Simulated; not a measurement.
## Equation of state of chromium, simple cubic

Level of theory: DFT, LDA (PW92), plane waves (420 eV) with PAW, scalar-relativistic. The PAW files were generated under PBE, with cores re-solved for the functional.

The cell is scaled uniformly from the relaxed one, with fractional coordinates and shape fixed. Energies are extrapolated to zero smearing, pressures are those at the given smearing. Magnetic state: non-magnetic.

```tsv
V (Å³/atom)	E − E₀ (meV/atom)	P (GPa)
10.447	150.0	37.49
10.922	62.4	22.50
11.397	14.9	10.32
11.871	0.0	0.41
12.346	11.6	-7.67
12.821	44.9	-14.26
13.296	95.7	-19.63
```

Question: Fit a third-order Birch-Murnaghan equation.

Answer: V₀ = 11.88 Å³/atom, B₀ = 222 GPa, B₀′ = 4.1.

Time and hardware: 7 timed runs behind this took 1.7 to 2.7 s of wall time each (median 2.1 s), on 2 threads of Arm Neoverse V2. The hosts were shared with other jobs. The program was a development build.
